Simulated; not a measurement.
All numbers below come from DFT PBE, scalar-relativistic, plane waves, PAW. All cells share a 420 eV cutoff and Γ-centred k meshes spaced at most about 0.3 Å⁻¹ (2π included). No spin polarisation.

These are static total energies at zero pressure.

Compare these two cells of Li₄ZrO₃, each relaxed at this level.

A.

```
CELL_PARAMETERS angstrom
4.95107 -2.00641 0.00000
4.95107 2.00641 0.00000
-4.50024 0.00000 5.08609
ATOMIC_POSITIONS crystal
Li 0.82552 0.82552 0.25392
Li 0.12616 0.12616 0.69363
Li 0.63879 0.63879 0.40603
Li 0.36854 0.36854 0.60664
Zr 0.99941 0.99941 0.00504
O 0.07858 0.07858 0.37259
O 0.90569 0.90569 0.62374
O 0.55622 0.55622 0.03841
```

B.

```
CELL_PARAMETERS angstrom
4.78213 -2.08771 0.00000
4.78213 2.08771 0.00000
-4.67613 0.00000 4.95817
ATOMIC_POSITIONS crystal
Li 0.84085 0.84085 0.27831
Li 0.15915 0.15915 0.72169
Li 0.62319 0.62319 0.38926
Li 0.37681 0.37681 0.61074
Zr 0.00000 0.00000 0.00000
O 0.08435 0.08435 0.37196
O 0.91565 0.91565 0.62804
O 0.50000 0.50000 0.00000
```

Question: Which is lower in energy, and by how much?

Answer: A is lower, by 11 meV/atom. A has space group Cm (No. 8), 12.6 Å³/atom and a gap of 0.67 eV on its mesh; B has space group C2/m (No. 12), 12.4 Å³/atom and a gap of 0.30 eV. Counting O atoms around Li and Zr (those within 1.25 times the shortest such distance or 1.15 times the sum of covalent radii; a plus sign parts nearer from farther groups; a slash parts the counts of unlike sites), A has Li 2/3/4, Zr 4 and B has Li 2+1/4, Zr 4. Origin: A, invented, then shaken at random and relaxed again; B, invented. The lowest form computed isn't among them: it has space group P6_3/mmc (No. 194), 9.2 Å³/atom and lies 8 meV/atom below the best shown.

Kohn–Sham gaps at this level usually fall short of measured ones. Cells relaxed within their symmetry can be saddle points. Some candidate types were left out of the draw beforehand, so a known form may be missing.
